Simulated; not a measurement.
**Relaxing PtS in the wurtzite type**

First guess:

```
CELL_PARAMETERS angstrom
3.83062 0.00000 0.00000
-1.91531 3.31741 0.00000
0.00000 0.00000 6.24391
ATOMIC_POSITIONS crystal
Pt 0.33333 0.66667 0.00000
Pt 0.66667 0.33333 0.50000
S 0.33333 0.66667 0.37600
S 0.66667 0.33333 0.87600
```

The calculation used DFT, PBE, PAW with the program's default frozen-core files, scalar-relativistic.

Cell and atoms relax within the symmetry of the start on a 12×12×7 k mesh with 0.08 eV Fermi–Dirac smearing.

The start is built from a prototype, known or not as a phase of this compound; the cutoff is 420 eV.

No spin–orbit coupling, which matters for the heavy atoms here.

(1) What is the pressure of the first guess?

(2) What does it relax to?

(3) How much energy does the relaxation release?

Results:

(1) 0.52 GPa.

(2) a = 3.617 Å, b = 3.617 Å, c = 6.837 Å, α = 90.00°, β = 90.00°, γ = 120.00° (conventional cell), 19.37 Å³ per atom:
```xyz
4
Lattice="3.6173 0.0000 0.0000 -1.8086 3.1327 0.0000 0.0000 0.0000 6.8373" Properties=species:S:1:pos:R:3 pbc="T T T"
Pt    0.0000    2.0884    0.1143
Pt    1.8086    1.0442    3.5329
S     0.0000    2.0884    2.4565
S     1.8086    1.0442    5.8752
```

(3) 24 meV/atom.

Cost: the run behind this (4 atoms in its input) needed 2.4 min on one thread (processor not recorded). Launch command: `dft run input.yaml --threads 1 --pin off --max-ram 3072MiB --backend cpu --events-out ev --progress --plain --runs-dir out`. The program was a development build.
